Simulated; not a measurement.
All numbers below come from DFT PBE, scalar-relativistic, plane waves, PAW. All cells share a 420 eV cutoff and Γ-centred k meshes spaced at most about 0.3 Å⁻¹ (about 0.25 or finer for metals, 2π included). No spin polarisation.

All energies are static (0 K, no zero-point motion).

**Question.** Order these relaxed structures of Ge₄Bi₂O by energy, lowest first, with the energy over the lowest of them.
A.

```cif
data_structure
_symmetry_space_group_name_H-M 'I-42m'
_symmetry_Int_Tables_number 121
_cell_length_a 6.1091
_cell_length_b 6.1091
_cell_length_c 9.4264
_cell_angle_alpha 90.000
_cell_angle_beta 90.000
_cell_angle_gamma 90.000
_cell_volume 351.81
loop_
_atom_site_label
_atom_site_type_symbol
_atom_site_symmetry_multiplicity
_atom_site_Wyckoff_symbol
_atom_site_fract_x
_atom_site_fract_y
_atom_site_fract_z
_atom_site_occupancy
Ge1 Ge 8 i 0.24130 0.75870 0.45608 1
Bi1 Bi 4 d 0.00000 0.50000 0.25000 1
O1 O 2 b 0.50000 0.50000 0.00000 1
```

B.

```cif
data_structure
_symmetry_space_group_name_H-M 'P3m1'
_symmetry_Int_Tables_number 156
_cell_length_a 4.2603
_cell_length_b 4.2603
_cell_length_c 12.6937
_cell_angle_alpha 90.000
_cell_angle_beta 90.000
_cell_angle_gamma 120.000
_cell_volume 199.53
loop_
_atom_site_label
_atom_site_type_symbol
_atom_site_symmetry_multiplicity
_atom_site_Wyckoff_symbol
_atom_site_fract_x
_atom_site_fract_y
_atom_site_fract_z
_atom_site_occupancy
Ge1 Ge 1 a 0.00000 0.00000 0.38110 1
Ge2 Ge 1 a 0.00000 0.00000 0.66282 1
Ge3 Ge 1 c 0.66667 0.33333 0.12898 1
Ge4 Ge 1 c 0.66667 0.33333 0.32521 1
Bi1 Bi 1 c 0.66667 0.33333 0.76328 1
Bi2 Bi 1 b 0.33333 0.66667 0.02593 1
O1 O 1 a 0.00000 0.00000 0.52267 1
```

C.

```cif
data_structure
_symmetry_space_group_name_H-M 'I4/mmm'
_symmetry_Int_Tables_number 139
_cell_length_a 4.5560
_cell_length_b 4.5560
_cell_length_c 15.4007
_cell_angle_alpha 90.000
_cell_angle_beta 90.000
_cell_angle_gamma 90.000
_cell_volume 319.68
loop_
_atom_site_label
_atom_site_type_symbol
_atom_site_symmetry_multiplicity
_atom_site_Wyckoff_symbol
_atom_site_fract_x
_atom_site_fract_y
_atom_site_fract_z
_atom_site_occupancy
Ge1 Ge 4 c 0.00000 0.50000 0.00000 1
Ge2 Ge 4 e 0.00000 0.00000 0.15102 1
Bi1 Bi 4 e 0.00000 0.00000 0.35436 1
O1 O 2 a 0.00000 0.00000 0.00000 1
```

D.

```cif
data_structure
_symmetry_space_group_name_H-M 'C2/m'
_symmetry_Int_Tables_number 12
_cell_length_a 5.1206
_cell_length_b 7.3936
_cell_length_c 8.3500
_cell_angle_alpha 90.000
_cell_angle_beta 101.014
_cell_angle_gamma 90.000
_cell_volume 310.31
loop_
_atom_site_label
_atom_site_type_symbol
_atom_site_symmetry_multiplicity
_atom_site_Wyckoff_symbol
_atom_site_fract_x
_atom_site_fract_y
_atom_site_fract_z
_atom_site_occupancy
Ge1 Ge 8 j 0.44956 0.30789 0.75847 1
Bi1 Bi 2 b 0.50000 0.00000 0.00000 1
Bi2 Bi 2 d 0.50000 0.00000 0.50000 1
O1 O 2 a 0.00000 0.00000 0.00000 1
```

**Answer.** B (0 meV/atom), A (217 meV/atom), C (231 meV/atom), D (265 meV/atom). Forms: B P3m1; A I-42m; C I4/mmm; D C2/m. B holds Ge–Ge nets (shortest 2.49 Å) (bonds between like non-metal atoms; other contacts aren't counted). All come from invented guesses.

The k mesh leaves some 4 meV/atom of noise in the energy of each metallic cell. Weakly bound directions are ill-defined at this level, which has no dispersion term (P3m1), and this can change margins and order among such cells. Spin–orbit coupling, which can matter for Bi, is left out. Cells relaxed within their symmetry can be saddle points. Some structure types and database cells were kept out of the candidates from the start, so a known form may be missing.
